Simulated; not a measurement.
Relaxing rocksalt-structured ThP

**The experiment.** The Crystallography Open Database holds a cell as deposited of cubic ThP (space group Fm-3m), temperature not stated (1971): a = 5.832 Å, 24.80 Å³/atom.

Computed with an electronic-structure code (plane waves, PAW, 420 eV cutoff): PBE, scalar-relativistic, no spin polarisation, Γ-centred 10×10×10 mesh, 0.05 eV Gaussian smearing; PAW files: the program's generated set soft_2.

The start was a prototype's sites filled with these elements; the Crystallography Open Database holds the compound in this structure.

The first cell, 8 % over the database's volume:

```yaml
crystal:
  lattice:
    - [0.00000, 2.98921, 2.98921]
    - [2.98921, 0.00000, 2.98921]
    - [2.98921, 2.98921, 0.00000]
  atoms:
    - { symbol: Th, position: [0.50000, 0.50000, 0.50000] }
    - { symbol: P, position: [0.00000, 0.00000, 0.00000] }
```

The first steps of the search for zero pressure:

```tsv
run	level	k-mesh	kind	V (Å³/atom)	P (GPa)	gap on the mesh (eV)
1	PBE	10×10×10	fixed cell	26.71	-6.1	metal
2	PBE	10×10×10	fixed cell	25.63	-2.2	metal
```

Problem. At which volume does PBE reach zero pressure?

Solution. 25.11 Å³/atom, about 6.0 % under the start.

The steps that followed:

```tsv
run	level	k-mesh	kind	V (Å³/atom)	P (GPa)	E − E(final) (meV/atom)	gap on the mesh (eV)
3	PBE	10×10×10	fixed cell	25.11	0.0	0.0	metal
```

Cell and atoms are those of this level's equilibrium.

The final structure (symmetry read at 0.01 Å). The structure is cubic, space group Fm-3m (No. 225). The conventional cell has a = 5.857 Å, b = 5.857 Å, c = 5.857 Å, α = 90.00°, β = 90.00°, γ = 90.00°. Th (site symmetry m-3m) is surrounded by 6 P at 2.93 Å. P (site symmetry m-3m) has 6 Th at 2.93 Å as nearest neighbours. (Shells end 15 % past the nearest neighbour.)

```
atom  site  symmetry       x       y       z
  Th    4b      m-3m  0.5000  0.0000  0.0000
   P    4a      m-3m  0.0000  0.0000  0.0000
```

At the final geometry the gap, band path included, is zero (metallic). The equation of state gives B0 = 112 GPa and B0′ = 4.3. Against the elements' standard states, run alike and uncorrected, the formation energy is -1.57 eV/atom. 

**What lies behind the numbers.**

With 17 valence electrons in the calculation's cell and no magnetic order, the bands, two electrons each, can't all be full or empty: band theory demands a metal. (Only strong correlation, outside this picture, could make a Mott insulator of it.) A formal count (Th⁴⁺, P³⁻) leaves 1 electron a formula unit beyond the anions' closed shells. It goes into the bands above the anion p states, which fits the metal found.

**Comparison.** The computed cell (5.857 Å, 25.11 Å³/atom) differs from the database's by +1.3 % in volume, about +0.4 % in length. PBE usually overestimates volumes by a few per cent.

Scalar-relativistic only: spin–orbit splittings of the heavy atoms' levels are missing. Spin polarisation wasn't tried.

Timing: 11 of the runs behind this (PBE single point; inputs of 2 atoms) needed 1.9 to 11 s of wall time each (median 2 s), on 2 threads (processor not recorded). The program was a development build.
